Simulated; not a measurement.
TlF in the h-MgO structure (r2SCAN geometry), in the program:

```cif
data_structure
_symmetry_space_group_name_H-M 'P6_3/mmc'
_symmetry_Int_Tables_number 194
_cell_length_a 4.6146
_cell_length_b 4.6146
_cell_length_c 5.5822
_cell_angle_alpha 90.000
_cell_angle_beta 90.000
_cell_angle_gamma 120.000
_cell_volume 102.95
loop_
_atom_site_label
_atom_site_type_symbol
_atom_site_symmetry_multiplicity
_atom_site_Wyckoff_symbol
_atom_site_fract_x
_atom_site_fract_y
_atom_site_fract_z
_atom_site_occupancy
Tl1 Tl 2 c 0.33333 0.66667 0.25000 1
F1 F 2 d 0.66667 0.33333 0.25000 1
```

G0W0@PBE with 387 empty bands, a screening cutoff of 140 eV and a 6×6×2 mesh (PAW, contour deformation) gives 4.480 eV over the mesh points, from a PBE gap of 3.027 eV; it sums over 407 bands with 377 plane waves in the screening and a wave cutoff of 420 eV. G0W0 values are finite-basis, finite-mesh values. Spin-unpolarised throughout. Whether this structure exists isn't addressed.

Question: Another run gave a Kohn-Sham gap of 3.027 eV and a G0W0 gap of 4.373 eV, summing over 187 bands with 159 plane waves in the screening and a wave cutoff of 420 eV. What was changed?

Answer: Empty bands 167, screening cutoff 80 eV. The counts of bands and plane waves show it.

Question: Estimate the gap with mesh 6×6×4, empty bands 167, screening cutoff 80 eV.

Answer: 4.434 eV (-0.046 eV), from a Kohn-Sham gap of 3.044 eV.

Question: Estimate the gap with starting point HSE06.

Answer: 5.090 eV (+0.610 eV), from a Kohn-Sham gap of 3.990 eV.

Spin-orbit coupling is left out; in compounds of Pb, Bi, Tl or Hg it can lower a gap by up to about 1 eV, split its edges or invert the bands.

With a shallow d shell on the cation, G0W0 converges slowly in bands and cutoff, so these values are in doubt.

Timing: 4 timed runs behind this (inputs of 4 atoms) took 71 s to 16 min of wall time each, on 2 threads of Arm Neoverse V1. Launch command: `dft run input.yaml --threads 2 --pin off --max-ram 3686MiB --backend cpu --events-out ev --progress --plain --runs-dir out`. The hosts were shared, so the times are rough. The program was a development build.
